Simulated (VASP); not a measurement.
# LiGaO (Imma) in VASP: reference runs

Aim: a first look at LiGaO with PBE, on the cell as given.

Everything below comes from runs of VASP 6.6.1. Logs are shortened: lines on timing, memory, paths and dates and some standing lists are left out, and cuts for length are marked.

### 1 The crystal as given

It takes space group Imma (No. 74, orthorhombic). The conventional cell has a = 4.885 Å, b = 4.913 Å, c = 6.564 Å, α = 90.00°, β = 90.00°, γ = 90.00°. Li (site symmetry mm2) has 6 O at 2.73 to 2.86 Å and 6 Ga at 2.77 to 2.86 Å and 4 Li at 2.91 to 2.99 Å as nearest neighbours. Ga (site symmetry 2/m) is surrounded by 4 O at 2.39 Å and 2 Ga at 2.44 Å. O (site symmetry 2/m) has 4 Ga at 2.39 Å and 2 O at 2.46 Å and 2 Li at 2.73 Å as nearest neighbours.

The cell was built by a generator and needn't be a form met in nature.

### 2 Single point, PBE

INCAR

```
SYSTEM = LiGaO
ALGO = Normal
EDIFF = 1E-7
ENCUT = 520
GGA = PE
ISIF = 2
ISMEAR = -1
LASPH = .TRUE.
LCHARG = .FALSE.
LREAL = .FALSE.
LWAVE = .FALSE.
NBANDS = 31
NELM = 100
PREC = Accurate
SIGMA = 0.05
```

KPOINTS

```
k-points
0
G
  8 8 8
  0 0 0
```

POSCAR

```
LiGaO
1.0
   -2.4425740200      2.4564457900      3.2820608500
    2.4425740200     -2.4564457900      3.2820608500
    2.4425740200      2.4564457900     -3.2820608500
Li Ga O
2 2 2
Direct
    0.1206381400      0.3706381400      0.7500000000
    0.8793618600      0.6293618600      0.2500000000
    0.5000000000      0.0000000000      0.0000000000
    0.5000000000      0.5000000000      0.5000000000
    0.5000000000      0.0000000000      0.5000000000
    0.0000000000      0.0000000000      0.0000000000
```

Potentials or basis: VASP PAW PBE potentials, release 64 (Li_sv, Ga_d, O).

Run with:

```
$ cat potpaw_PBE.64/Li_sv/POTCAR potpaw_PBE.64/Ga_d/POTCAR potpaw_PBE.64/O/POTCAR > POTCAR
$ mpirun -np 1 vasp_std > vasp.out
```

OUTCAR:

```text
SYSTEM = LiGaO
   EDIFF = 1E-7
   ENCUT = 520
   GGA = PE
   ISIF = 2
   ISMEAR = -1
   LASPH = .TRUE.
   LREAL = .FALSE.
   NELM = 100
   PREC = Accurate

 ion  position               nearest neighbor table
   1  0.121  0.371  0.750-
   2  0.879  0.629  0.250-
   3  0.500  0.000  0.000-   5 2.39   6 2.39   5 2.39   6 2.39   4 2.44   4 2.44
   4  0.500  0.500  0.500-   5 2.39   6 2.39   5 2.39   6 2.39   3 2.44   3 2.44
   5  0.500  0.000  0.500-   3 2.39   4 2.39   3 2.39   4 2.39
   6  0.000  0.000  0.000-   3 2.39   4 2.39   3 2.39   4 2.39

  LATTYP: Found a body centered orthorhombic cell.
 ALAT       =     4.8851480400
 B/A-ratio  =     1.0056791605
 C/A-ratio  =     1.3436894125

  Lattice vectors:

 A1 = (  -2.4425740200,   2.4564457900,   3.2820608500)
 A2 = (   2.4425740200,  -2.4564457900,   3.2820608500)
 A3 = (   2.4425740200,   2.4564457900,  -3.2820608500)

Analysis of symmetry for initial positions (statically):
=====================================================================
 Subroutine PRICEL returns:
 Original cell was already a primitive cell.

 Routine SETGRP: Setting up the symmetry group for a
 body centered orthorhombic supercell.

 Subroutine GETGRP returns: Found  8 space group operations
 (whereof  4 operations were pure point group operations)
 out of a pool of  8 trial point group operations.

The static configuration has the point symmetry C_2h.
 The point group associated with its full space group is D_2h.

Analysis of symmetry for dynamics (positions and initial velocities):
=====================================================================
 Subroutine PRICEL returns:
 Original cell was already a primitive cell.

 Routine SETGRP: Setting up the symmetry group for a
 body centered orthorhombic supercell.

 Subroutine GETGRP returns: Found  8 space group operations
 (whereof  4 operations were pure point group operations)
 out of a pool of  8 trial point group operations.

The dynamic configuration has the point symmetry C_2h.
 The point group associated with its full space group is D_2h.

 Subroutine INISYM returns: Found  8 space group operations
 (whereof  4 operations are pure point group operations),
 and found     1 'primitive' translations

----------------------------------------------------------------------------------------

                                     Primitive cell
[... 89 lines left out ...]
 SYSTEM =  LiGaO
   PREC   = accura    normal or accurate (medium, high low for compatibility)
   ISTART =      0    job   : 0-new  1-cont  2-samecut
   ICHARG =      2    charge: 1-file 2-atom 10-const
   ISPIN  =      1    spin polarized calculation?
   LNONCOLLINEAR =      F non collinear calculations
   LSORBIT =      F    spin-orbit coupling
   LASPH  =      T    aspherical Exc in radial PAW
   ENCUT  =  520.0 eV  38.22 Ry    6.18 a.u.   8.87  8.87  8.87*2*pi/ulx,y,z
   NELM   =    100;   NELMIN=  2; NELMDL= -5     # of ELM steps
   EDIFF  = 0.1E-06   stopping-criterion for ELM
   LREAL  =      F    real-space projection
   EDIFFG = 0.1E-05   stopping-criterion for IOM
   NSW    =      0    number of steps for IOM
   IBRION =     -1    ionic relax: 0-MD 1-quasi-New 2-CG
   NFREE  =      0    steps in history (QN), initial steepest desc. (CG)
   ISIF   =      2    stress and relaxation
   ISYM   =      2    0-nonsym 1-usesym 2-fastsym
   POTIM  = 0.5000    time-step for ionic-motion
   TEBEG  =    0.0;   TEEND  =   0.0 temperature during run
   PSTRESS=    0.0 pullay stress
   NELECT =      44.0000    total number of electrons
   NUPDOWN=      -1.0000    fix difference up-down
   EMIN   =  10.00;   EMAX   =-10.00  energy-range for DOS
   EFERMI =   0.00;   METHOD = LEGACY
   ISMEAR =    -1;   SIGMA  =   0.05  broadening in eV -4-tet -1-fermi 0-gaus
   EFERMI_NEDOS =   21; number of points for ismear=-14 and -15
   IALGO  =     38    algorithm
   IMIX   =      4    mixing-type and parameters
     AMIX     =   0.40;   BMIX     =  1.00
     AMIX_MAG =   1.60;   BMIX_MAG =  1.00
  volume/ion in A,a.u.               =      13.13        88.59
  Fermi-wavevector in a.u.,A,eV,Ry     =   1.348254  2.547832 24.732537  1.817790
  Thomas-Fermi vector in A             =   2.475938
   LORBIT       =      0    0 simple, 1 ext, 2 COOP (PROOUT), +10 PAW based schemes
   GGA     = PE    functional components
[... 5 lines left out ...]
 non-spin polarized calculation
  energy-cutoff  :      520.00
  volume of cell :       78.77
 maximum number of plane-waves:      2140
   NGX = 17   NGY = 17   NGZ = 17

 number of electron      43.9999993 magnetization

 Free energy of the ion-electron system (eV)
  ---------------------------------------------------
  ext. energy  EPLUGINS =         0.00000000
  ---------------------------------------------------
  free energy    TOTEN  =       -22.53623767 eV

  energy without entropy =      -22.51854536  energy(sigma->0) =      -22.52739152

 E-fermi :   4.2184     XC(G=0): -10.0638

 val. band max:        4.2170836150   @ k =  -0.1250  -0.2500   0.1250
 cond. band min:       4.2209018998   @ k =  -0.1250   0.2500   0.1250
 fundamental gap:      0.0038182848
 Fermi energy:         4.2183589406

 k-point     1 :       0.0000    0.0000    0.0000
  band No.  band energies     occupation
      1     -43.0217      2.00000
      2     -43.0036      2.00000
      3     -14.0258      2.00000
      4     -12.7982      2.00000
      5     -11.4250      2.00000
      6     -11.1177      2.00000
[... 805 lines left out ...]
     30      11.9589      0.00000
     31      13.0325      0.00000

 [... further k-points ...]
[... 5 lines left out ...]
  --------------------------------------------------------------------------------------
  -------------------------------------------------------------------------------------
  Total       -4.4273618      7.0322180     -7.6102796      0.0000000     -0.0000000      0.0000000
  in kB      -90.0521438    143.0346872   -154.7924083      0.0000000     -0.0000000      0.0000000
  external PRESSURE =     -33.9366216 kB  Pullay stress =       0.0000000 kB

 VOLUME and BASIS-vectors are now :
 -----------------------------------------------------------------------------
  energy-cutoff  :      520.00
  volume of cell :       78.77
      direct lattice vectors                 reciprocal lattice vectors
    -2.442574020  2.456445790  3.282060850     0.000000000  0.203546116  0.152343306
     2.442574020 -2.456445790  3.282060850     0.204702087  0.000000000  0.152343306
     2.442574020  2.456445790 -3.282060850     0.204702087  0.203546116  0.000000000

 POSITION                                       TOTAL-FORCE (eV/Angst)
 -----------------------------------------------------------------------------------
      2.44257      1.22822     -0.84915         0.000000     -0.000000     -0.255665
     -0.00000      1.22822      4.13121        -0.000000      0.000000      0.255665
     -1.22129      1.22822      1.64103         0.000000     -0.000000      0.000000
      1.22129      1.22822      1.64103         0.000000     -0.000000      0.000000
      0.00000      2.45645      0.00000         0.000000     -0.000000     -0.000000
      0.00000      0.00000      0.00000         0.000000     -0.000000     -0.000000
 -----------------------------------------------------------------------------------
    total drift:                                0.000000     -0.000000      0.000000

  FREE ENERGIE OF THE ION-ELECTRON SYSTEM (eV)
  ---------------------------------------------------
  free  energy   TOTEN  =       -22.5362376720 eV

  energy  without entropy=      -22.5185453618  energy(sigma->0) =      -22.52739152
```

OSZICAR:

```text
N       E                     dE             d eps       ncg     rms          rms(c)
DAV:   1     0.379455652311E+03    0.37946E+03   -0.20479E+04  6293   0.219E+03
DAV:   2     0.366402367364E+02   -0.34282E+03   -0.32288E+03  6287   0.550E+02
DAV:   3    -0.194445154006E+02   -0.56085E+02   -0.54244E+02  7025   0.153E+02
DAV:   4    -0.258093065255E+02   -0.63648E+01   -0.63040E+01 10455   0.412E+01
DAV:   5    -0.260673940754E+02   -0.25809E+00   -0.25775E+00  7374   0.774E+00    0.110E+01
DAV:   6    -0.238435339159E+02    0.22239E+01   -0.31911E+01  9274   0.308E+01    0.982E+00
DAV:   7    -0.226672461114E+02    0.11763E+01   -0.85915E+00  8121   0.180E+01    0.249E+00
DAV:   8    -0.225755997187E+02    0.91646E-01   -0.46712E-01  6771   0.411E+00    0.139E+00
DAV:   9    -0.225513206937E+02    0.24279E-01   -0.24991E-01  9996   0.274E+00    0.114E+00
DAV:  10    -0.225366412923E+02    0.14679E-01   -0.53130E-02  8062   0.151E+00    0.309E-01
DAV:  11    -0.225361908126E+02    0.45048E-03   -0.74739E-03  8184   0.489E-01    0.634E-02
DAV:  12    -0.225363297369E+02   -0.13892E-03   -0.57928E-04  7666   0.132E-01    0.935E-02
DAV:  13    -0.225362589290E+02    0.70808E-04   -0.10753E-04  7613   0.681E-02    0.458E-02
DAV:  14    -0.225362382441E+02    0.20685E-04   -0.10548E-04  7644   0.497E-02    0.617E-03
DAV:  15    -0.225362379563E+02    0.28775E-06   -0.44078E-06  7553   0.122E-02    0.368E-03
DAV:  16    -0.225362377415E+02    0.21483E-06   -0.46120E-07  7244   0.421E-03    0.275E-03
DAV:  17    -0.225362376720E+02    0.69496E-07   -0.99536E-08  4310   0.226E-03
   1 F= -.22536238E+02 E0= -.22527392E+02  d E =-.176923E-01
```

stdout:

```text
POSCAR found type information on POSCAR LiGaO
 POSCAR found :  3 types and       6 ions
 scaLAPACK will be used
 LDA part: xc-table for (Slater+PW92), standard interpolation
 POSCAR, INCAR and KPOINTS ok, starting setup
 FFT: planning ... GRIDC
 FFT: planning ... GRID_SOFT
 FFT: planning ... GRID
 WAVECAR not read
 entering main loop
```

It took 3.6 min on 1 thread of Intel Xeon Platinum 8488C (Sapphire Rapids), shared host; peak memory 0.34 GiB.

What came out:

| Quantity | Value |
| --- | --- |
| Free energy | -22.5362 eV |
| Largest force | 0.256 eV/Å |
| Band gap on the k mesh | none (metal or under the smearing width) |

Forces on the atoms (eV/Å):
```
Li   0.000  0.000 -0.256
Li   0.000  0.000  0.256
Ga   0.000  0.000  0.000
Ga   0.000  0.000  0.000
O    0.000  0.000  0.000
O    0.000  0.000  0.000
```

Levels at points of the mesh, in eV from the Fermi level:
```tsv
k point	band 18	band 19	band 20	band 21	band 22	band 23	band 24	band 25	band 26	band 27
(0.00, 0.00, 0.00)	-4.18	-3.90	-2.98	-1.09	-0.74	-0.02	2.89	3.14	3.23	4.27
(0.50, 0.00, 0.00)	-3.86	-2.97	-2.41	-2.12	-1.48	0.34	1.05	3.18	3.84	5.02
(0.00, 0.50, 0.00)	-3.91	-3.85	-2.40	-0.61	0.01	1.80	1.90	2.57	3.77	4.61
(0.50, 0.50, 0.00)	-4.39	-2.60	-2.60	-1.13	-1.13	1.63	1.63	3.03	3.03	6.99
(0.50, 0.50, 0.50)	-3.27	-2.49	-2.27	-0.95	-0.49	0.05	1.91	1.92	4.85	5.03
```

Caveat: the cutoff is under 1.25 times the usual one of these potentials, so pressure, stress and relaxed cells hold a basis-set (Pulay) error.
